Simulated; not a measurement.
All numbers below come from an electronic-structure code, DFT PBE, scalar-relativistic, plane waves, PAW. The screen uses 420 eV, coarse Γ-centred meshes (up to 0.6 Å⁻¹ on the start cell), Gaussian smearing of 0.15 eV, tolerances of 0.08 eV/Å and 0.8 GPa and 16 steps at most, with the symmetry of each start kept. Magnetic atoms start with parallel moments. Energies are free energies per atom, good to about 0.1 eV/atom between metallic cells, end volumes are rough, and groups of ends are read at 0.1 Å.

Two unrelaxed guesses for V2S5:

A.

Space group Pmmn:1 (No. 59). a = 4.200 Å, b = 13.600 Å, c = 4.900 Å, α = 90.00°, β = 90.00°, γ = 90.00°
| atom | site | symmetry | x | y | z |
| --- | --- | --- | --- | --- | --- |
| V | 4e | m.. | 0.5000 | 0.3510 | 0.8920 |
| S | 4e | m.. | 0.5000 | 0.3540 | 0.4700 |
| S | 2a | mm2 | 0.5000 | 0.5000 | 0.0010 |
| S | 4e | m.. | 0.0000 | 0.3190 | 0.9970 |

B.

Space group P4/mmm (No. 123). a = 5.006 Å, b = 5.006 Å, c = 5.631 Å, α = 90.00°, β = 90.00°, γ = 90.00°
| atom | site | symmetry | x | y | z |
| --- | --- | --- | --- | --- | --- |
| V | 2g | 4mm | 0.0000 | 0.0000 | 0.2633 |
| S | 1c | 4/mmm | 0.5000 | 0.5000 | 0.0000 |
| S | 4k | m.2m | 0.7184 | 0.7184 | 0.5000 |

Question: Compare their energies before and after the relaxation.

Answer: As given, A is lower by 0.86 eV/atom. Relaxed, A is lower by 0.95 eV/atom, so the order holds. A goes from Pmmn at 20.0 Å³/atom to Pmmn at 28.0 Å³/atom and gains 0.22 eV/atom. B goes from P4/mmm at 20.2 Å³/atom to P4/mmm at 21.1 Å³/atom and gains 0.14 eV/atom. The closest pair in A goes from V–S at 2.07 Å to V–S at 2.01 Å. The closest pair in B goes from S–S at 2.19 Å to V–S at 2.31 Å. At the end: counting S atoms around V (those within 1.25 times the shortest such distance or 1.15 times the sum of covalent radii; a plus sign parts nearer from farther groups), A has V 1+4 and B has V 4.

Weakly bound directions are ill-defined at this level, which has no dispersion term (Pmmn), and this can change margins and order among such cells. No Hubbard U is applied to the 3d shell of V. Other magnetic orders may lie lower.

Run times: of two of the runs behind this (PBE cell relaxation; inputs of 7 to 14 atoms), the shorter needed 28 s of wall time and the longer 4.1 min, on one thread of Intel Xeon Platinum 8259CL (Skylake/Cascade Lake). Launch command: `dft run input.yaml --threads 1 --pin off --max-ram 2560MiB --backend cpu --events-out ev --progress --plain --runs-dir out`. The hosts were shared, so the times are rough. The program was a development build.
